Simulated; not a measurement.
Put SiSn₇ in P-42m (No. 111): Si on 1a; Sn on 1d, 4n and 2f. This trial cell of SiSn₇ was written down by chemical analogy.

These are results of DFT PBE, scalar-relativistic, plane waves, PAW, not measurements. Cutoff 420 eV, Γ-centred mesh, Gaussian smearing, no spin polarisation.

Energies over the elements count from the elements' standard structures at the same level, with no fitted energy shifts. The references include grey tin.

Q: Give the relaxed lattice parameters and positions.

A:

Space group P-42m (No. 111). a = 8.159 Å, b = 8.159 Å, c = 3.224 Å, α = 90.00°, β = 90.00°, γ = 90.00°
```tsv
atom	site	symmetry	x	y	z
Si	1a	-42m	0.0000	0.0000	0.0000
Sn	1d	-42m	0.5000	0.5000	0.0000
Sn	4n	..m	0.7654	0.2346	0.7864
Sn	2f	222.	0.5000	0.0000	0.5000
```

Si is surrounded by 4 Sn at 2.79 Å; Sn on a site of symmetry -42m has 6 Sn at 3.14–3.22 Å; Sn on a site of symmetry m has 1 Si at 2.79 Å, 5 Sn at 3.03–3.22 Å, 2 Sn at 3.69 Å and 1 Si at 3.71 Å; Sn on a site of symmetry 222 is surrounded by 4 Sn at 3.03 Å, 2 Sn at 3.22 Å and 4 Sn at 3.69 Å. Another local minimum with the same sites may exist.

Q: Where does its energy lie, and is it a metal?

A: The energy over the elements is +0.14 eV/atom and the gap on the 4×4×10 mesh of the 8-atom cell is 0 eV (a metal). A positive value: parting into the elements would lower its energy.

The last run used Gaussian smearing of 0.10 eV. Symmetry constrained the relaxation, so the result can be a saddle point. Another cell of the same search, in P-43m, lies 76 meV/atom lower, so this cell isn't the stable form at this level.

Timing: 3 of the runs behind this (PBE cell relaxation; inputs of 8 atoms) took 46 s to 6.2 min of wall time each, on one thread of Intel Xeon Platinum 8259CL (Skylake/Cascade Lake). Launch command: `dft run input.yaml --threads 1 --pin off --max-ram 2560MiB --backend cpu --events-out ev --progress --plain --runs-dir out`. The hosts were shared, and the program was a development build.
